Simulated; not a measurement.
**SnSe: a single-point run**

The task is a single-point run on SnSe. The structure is shown as the input types it. The cell is built on a prototype (NiAs type) and needn't be the phase found in nature.

Program: an electronic-structure code. Level of theory: density functional or hybrid calculation with the settings of its input, plane waves (as first typed). These are calculated values, not measurements.

2 further runs of the same task are left out: 2 that didn't finish.

## (1) The structure to begin with

The structure is hexagonal, space group P6_3/mmc (No. 194). Conventional cell: a = 4.138 Å, b = 4.138 Å, c = 7.484 Å, α = 90.00°, β = 90.00°, γ = 120.00°. Around Sn (site symmetry -3m) lie 6 Se at 3.03 Å. Around Se (site symmetry -6m2) lie 6 Sn at 3.03 Å.

Coordinates:

```cif
data_structure
_symmetry_space_group_name_H-M 'P6_3/mmc'
_symmetry_Int_Tables_number 194
_cell_length_a 4.1382
_cell_length_b 4.1382
_cell_length_c 7.4841
_cell_angle_alpha 90.000
_cell_angle_beta 90.000
_cell_angle_gamma 120.000
_cell_volume 110.99
loop_
_atom_site_label
_atom_site_type_symbol
_atom_site_symmetry_multiplicity
_atom_site_Wyckoff_symbol
_atom_site_fract_x
_atom_site_fract_y
_atom_site_fract_z
_atom_site_occupancy
Sn1 Sn 2 a 0.00000 0.00000 0.00000 1
Se1 Se 2 c 0.33333 0.66667 0.25000 1
```

## (2) Running it

Contents of input.yaml:

```yaml
crystal:
  lattice:
    - [4.1382210481, 0.0, 0.0]
    - [-2.069110524, 3.5838045541, 0.0]
    - [0.0, 0.0, 7.4840920913]
  atoms:
    - { symbol: Sn, position: [0.0, 0.0, 0.0] }
    - { symbol: Sn, position: [0.0, 0.0, 0.5] }
    - { symbol: Se, position: [0.3333333333, 0.6666666667, 0.25] }
    - { symbol: Se, position: [0.6666666667, 0.3333333333, 0.75] }
kpoints:
  mp_grid: { grid: [1, 1, 1] }
hamiltonian:
  xc: pbe
scf:
  occupations: { method: fermi_dirac, width: 0.02 }
  n_extra_bands: 5
output:
  forces: true
  stress: true
  eigenvalues: true
```

Command:

```console
dft run input.yaml --threads 4 --pin off --max-ram 3686MiB --backend cpu --events-out ev --progress --plain --runs-dir out
```

What happens when this is run?

The program finished normally. It gives a pressure of 18 GPa, which is large; a structure far from rest gives such values too, whatever the setting.

The suspect setting: kpoints.mp_grid.grid is [1, 1, 1]. The zone is sampled at a single point, which suits only large cells or molecules.

Run again and compare: set kpoints.mp_grid.grid to [6, 6, 2].

Timing: of two timed runs behind this (inputs of 4 atoms), the shorter took 0.43 s of wall time and the longer 1.1 s, on 4 threads (processor not recorded). Of these: PBE single point, 1.1 s. The program was a development build.
